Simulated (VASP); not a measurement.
# AlRh: relaxation of the atoms with r2SCAN

Slab: AlRh, a slab with vacuum.

```
Rh Al
1.0
     2.97752    0.00000    0.00000
     0.00000    4.21085    0.00000
     0.00000    0.00000   20.31627
Rh Al
4 4
Direct
  0.00000 0.00000 0.34455
  0.00000 0.50000 0.44818
  0.00000 0.00000 0.55182
  0.00000 0.50000 0.65545
  0.50000 0.50000 0.34455
  0.50000 0.00000 0.44818
  0.50000 0.50000 0.55182
  0.50000 0.00000 0.65545
```

The cell was built by a generator and needn't be a form met in nature.

```
Program                : VASP 6.6.1
Task                   : relaxation of the atoms
Functional             : r2SCAN
Potentials or basis    : VASP PAW PBE potentials, release 64 (Rh_pv, Al)
Cutoff                 : 520 eV
k mesh                 : 13 × 9 × 1
Occupations            : methfessel-paxton, width 0.1 eV
Spin                   : no spin polarisation
Dipole correction      : yes
Further INCAR settings : ALGO = Normal; EDIFF = 1e-07; IBRION = 2; EDIFFG = -0.01; NSW = 90
```

* Energy gained by relaxing: 13.8 meV/atom
* Ionic steps: 10
* Largest force after relaxing: 0.009 eV/Å
* Band gap on the k mesh: none (metal or under the smearing width)

Forces on the atoms (eV/Å):
```
Rh   0.000  0.000  0.002
Rh   0.000  0.000  0.000
Rh   0.000  0.000  0.000
Rh   0.000  0.000 -0.002
Al   0.000  0.000  0.009
Al   0.000  0.000 -0.008
Al   0.000  0.000  0.008
Al   0.000  0.000 -0.009
```

The path:
```
step  energy change (eV)  largest force (eV/Å)  pressure (GPa)
   1              0.0000                0.8408           -2.69
   2             -0.0931                0.3354           -2.45
   3             -0.1058                0.1487           -2.28
   4             -0.1087                0.0606           -2.25
   5             -0.1089                0.0699           -2.24
   6             -0.1097                0.0406           -2.18
   7             -0.1102                0.0243           -2.09
   8             -0.1097                0.0725           -1.93
   9             -0.1103                0.0227           -2.05
  10             -0.1104                0.0087           -2.04
```

Final structure:
```yaml
crystal:
  lattice:
    - [2.97752, 0.00000, 0.00000]
    - [0.00000, 4.21085, 0.00000]
    - [0.00000, 0.00000, 20.31627]
  atoms:
    - { symbol: Rh, position: [0.00000, 0.00000, 0.34838] }
    - { symbol: Rh, position: [0.00000, 0.50000, 0.45003] }
    - { symbol: Rh, position: [0.00000, 0.00000, 0.54997] }
    - { symbol: Rh, position: [0.00000, 0.50000, 0.65162] }
    - { symbol: Al, position: [0.50000, 0.50000, 0.34316] }
    - { symbol: Al, position: [0.50000, 0.00000, 0.44704] }
    - { symbol: Al, position: [0.50000, 0.50000, 0.55296] }
    - { symbol: Al, position: [0.50000, 0.00000, 0.65684] }
```

Levels at points of the mesh, in eV from the Fermi level:
| k point | band 32 | band 33 | band 34 | band 35 | band 36 | band 37 | band 38 | band 39 | band 40 | band 41 |
| --- | --- | --- | --- | --- | --- | --- | --- | --- | --- | --- |
| (0.00, 0.00, 0.00) | -1.36 | -1.28 | -1.19 | -1.06 | -0.98 | -0.86 | -0.49 | 1.61 | 3.42 | 4.53 |

It took 97 min on 2 MPI ranks on Intel(R) Xeon(R) 6975P-C (Granite Rapids) (shared host), peak memory 0.57 GiB a rank.

Caveat: the PAW data sets were made with another functional, which shifts forces and pressure a little.
